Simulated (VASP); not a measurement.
BaFeO3:

```xyz
10
Lattice="5.9867 0.0000 0.0000 -2.9934 5.1847 0.0000 0.0000 0.0000 4.7295" Properties=species:S:1:pos:R:3 pbc="T T T"
Ba    2.9934    1.7282    3.5471
Ba    0.0000    3.4564    1.1824
Fe    0.0000    0.0000    0.0000
Fe    0.0000    0.0000    2.3648
O     4.4965    0.8604    1.1824
O    -1.5031    4.3243    3.5471
O     2.9934    3.4639    1.1824
O     0.0000    1.7208    3.5471
O     1.4902    0.8604    1.1824
O     1.5031    4.3243    3.5471
```

The cell was built by a generator and needn't be a form met in nature.

- Program: VASP 6.6.1
- Task: relaxation of cell and atoms
- Functional: PBE
- Potentials or basis: VASP PAW PBE potentials, release 64 (Ba_sv, Fe, O)
- Cutoff: 520 eV
- k mesh: 3 × 3 × 3
- Occupations: gaussian, width 0.15 eV
- Spin: collinear spin, ferromagnetic start
- Starting moments: [0.0, 0.0, 3.0, 3.0, 0.0, 0.0, 0.0, 0.0, 0.0, 0.0] μB

At the start: pressure -12.2 GPa; volume 14.68 Å³/atom.

Question: How do energy, volume and symmetry change on relaxing?

Answer: Over 8 steps the energy falls by 274.8 meV/atom and the volume is 13.73 Å³/atom (-6.5 %); space group P6_3/mmc (No. 194, to 0.05 Å); moment 4.00 μB per cell.

The path:
```tsv
step	energy change (eV)	largest force (eV/Å)	pressure (GPa)	volume (Å³)
1	0.0000	2.6615	-12.18	146.80
2	-2.2998	0.0820	11.24	124.26
3	-2.3811	0.7662	5.86	126.94
4	-2.6909	0.0603	3.71	132.51
5	-2.6962	0.2161	3.15	133.68
6	-2.7077	0.4316	-2.97	139.54
7	-2.7335	0.1531	-0.36	136.84
8	-2.7477	0.0530	-0.08	137.26
```

Final structure:
```cif
data_structure
_symmetry_space_group_name_H-M 'P 1'
_symmetry_Int_Tables_number 1
_cell_length_a 5.7350
_cell_length_b 5.7350
_cell_length_c 4.8187
_cell_angle_alpha 90.000
_cell_angle_beta 90.000
_cell_angle_gamma 120.000
_cell_volume 137.26
loop_
_atom_site_label
_atom_site_type_symbol
_atom_site_fract_x
_atom_site_fract_y
_atom_site_fract_z
_atom_site_occupancy
Ba1 Ba 0.66667 0.33333 0.75000 1
Ba2 Ba 0.33333 0.66667 0.25000 1
Fe1 Fe 0.00000 0.00000 0.00000 1
Fe2 Fe 0.00000 0.00000 0.50000 1
O1 O 0.85173 0.14827 0.25000 1
O2 O 0.14827 0.85173 0.75000 1
O3 O 0.85173 0.70346 0.25000 1
O4 O 0.14827 0.29654 0.75000 1
O5 O 0.29654 0.14827 0.25000 1
O6 O 0.70346 0.85173 0.75000 1
```

Caveat: the k mesh is coarse (spacing up to 0.44 Å⁻¹), so the values aren't converged; only a ferromagnetic start was run, and an antiferromagnetic order may lie lower in energy.

Run time: the PBE cell relaxation behind this (10 atoms in its input) took 2.2 min of wall time on 2 MPI ranks of Intel Xeon Platinum 8488C (Sapphire Rapids). Command: `mpirun -np 2 vasp_std > vasp.out`. The host was shared with other jobs.
